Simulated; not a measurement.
Si3Ru: from a trial structure to a relaxed crystal

Level of theory: DFT r2SCAN, scalar-relativistic, plane waves, PAW. Cutoff 500 eV, Γ-centred k mesh, Gaussian smearing, no spin polarisation in the final step.

Si3Ru was placed on the BiF3 (D0_3) structure type (Fm-3m, No. 225), with Ru in place of Bi, Si in place of F, at a guessed volume.

```xyz
4
Lattice="0.0000 3.2051 3.2051 3.2051 0.0000 3.2051 3.2051 3.2051 0.0000" Properties=species:S:1:pos:R:3 pbc="T T T"
Si    3.2051    3.2051    3.2051
Si    1.6025    1.6025    1.6025
Si    4.8076    4.8076    4.8076
Ru    0.0000    0.0000    0.0000
```

Cell and atoms relax at zero pressure; the relaxation can't lower the symmetry of the start. After a coarse first stage the cell is made exact in the group found at 0.06 Å.

The zero of energy is the elements' standard structures at the same level; no fitted shifts are applied.

Task: What does it relax into?

Result: It keeps Fm-3m (No. 225). The result has the BiF3 (D0_3) structure. Conventional cell: a = 5.958 Å. Si on Wyckoff site b (1 atom of the primitive cell) has 8 Si at 2.58 Å and 6 Ru at 2.98 Å; around Si on Wyckoff site c (2 atoms of the primitive cell) lie 4 Ru at 2.58 Å, 4 Si at 2.58 Å and 6 Si at 2.98 Å; Ru has 8 Si at 2.58 Å and 6 Si at 2.98 Å.

```cif
data_structure
_symmetry_space_group_name_H-M 'Fm-3m'
_symmetry_Int_Tables_number 225
_cell_length_a 5.9577
_cell_length_b 5.9577
_cell_length_c 5.9577
_cell_angle_alpha 90.000
_cell_angle_beta 90.000
_cell_angle_gamma 90.000
_cell_volume 211.46
loop_
_atom_site_label
_atom_site_type_symbol
_atom_site_symmetry_multiplicity
_atom_site_Wyckoff_symbol
_atom_site_fract_x
_atom_site_fract_y
_atom_site_fract_z
_atom_site_occupancy
Si1 Si 4 b 0.50000 0.00000 0.00000 1
Si2 Si 8 c 0.25000 0.75000 0.75000 1
Ru1 Ru 4 a 0.00000 0.00000 0.00000 1
```

Task: What are its volume, energy, density and gap?

Result: The volume per atom is 13.22 Å³ and the density is 5.82 g/cm³. The energy over the elements is 0.28 eV/atom and the gap on the 14×14×14 mesh is 0 eV (a metal).

The final run used a 14×14×14 mesh on its 4-atom cell and 0.10 eV smearing. The k mesh leaves about 4 meV/atom of noise in metals. A structure relaxed within its symmetry needn't be a true minimum. The steps took of the order of 70 core-seconds in all.

Cost: 3 runs of about 1.2 core-minutes in all, on Arm Neoverse V1 (shared hosts).